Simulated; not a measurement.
The calculation used DFT PBE, scalar-relativistic, plane waves, PAW. Settings: cutoff 420 eV, Γ-centred meshes spaced at most about 0.3 Å⁻¹, and about 0.25 Å⁻¹ or finer for metals (2π included), Gaussian smearing. No spin polarisation in the final relaxations.

Energies over the elements count from the elements' standard structures at the same level (N₂ as a molecule), with no fitted energy shifts.

A relaxed structure of Sr3N2 has 24.56 Å³/atom, +0.03 eV/atom against the elements, no gap on its mesh:

```cif
data_structure
_symmetry_space_group_name_H-M 'P 1'
_symmetry_Int_Tables_number 1
_cell_length_a 4.9708
_cell_length_b 4.9708
_cell_length_c 4.9708
_cell_angle_alpha 90.000
_cell_angle_beta 90.000
_cell_angle_gamma 90.000
_cell_volume 122.82
loop_
_atom_site_label
_atom_site_type_symbol
_atom_site_fract_x
_atom_site_fract_y
_atom_site_fract_z
_atom_site_occupancy
Sr1 Sr 0.00000 0.50000 0.50000 1
Sr2 Sr 0.50000 0.00000 0.50000 1
Sr3 Sr 0.50000 0.50000 0.00000 1
N1 N 0.00000 0.00000 0.00000 1
N2 N 0.50000 0.50000 0.50000 1
```

Q: Ba takes the place of Sr on the same sites, and the cell is relaxed. What changes?

A: Ba3N2 has a = 5.299 Å: 29.76 Å³/atom, +0.20 eV/atom against the elements, no gap on its mesh. The volume per atom changes by +21.2 % and the formation energy by +0.17 eV/atom (from unrounded values). Covalent radii: Sr 1.95 Å, Ba 2.15 Å; electronegativities 0.95 and 0.89. The cell follows the size of the atom. Around Ba lie 2 N at 2.65 Å, 4 N at 3.75 Å and 8 Ba at 3.75 Å; around N on its first site lie 6 Ba at 2.65 Å; N on its second site is surrounded by 12 Ba at 3.75 Å.

```xyz
5
Lattice="5.2994 0.0000 0.0000 0.0000 5.2994 0.0000 0.0000 0.0000 5.2994" Properties=species:S:1:pos:R:3 pbc="T T T"
Ba    0.0000    2.6497    2.6497
Ba    2.6497    0.0000    2.6497
Ba    2.6497    2.6497    0.0000
N     2.6497    2.6497    2.6497
N     0.0000    0.0000    0.0000
```

The two cells were relaxed from separate starts that ended on the same group and sites; neither need be the stable form of its compound. The zero gap of Sr3N2 Pm-3m, Ba3N2 Pm-3m may come from the functional, which often closes small gaps, or the cell may be a true semimetal. Cells relaxed within their symmetry can be saddle points.

Of two of the runs behind this (PBE cell relaxation; inputs of 5 atoms), the shorter took 15 s of wall time and the longer 37 s, on one thread of Intel Xeon 6975P-C (Granite Rapids) or Intel Xeon Platinum 8175M (Skylake/Cascade Lake). Launch command: `dft run input.yaml --threads 1 --pin off --max-ram 2048MiB --backend cpu --events-out ev --progress --plain --runs-dir out`. The hosts were shared, and the program was a development build.
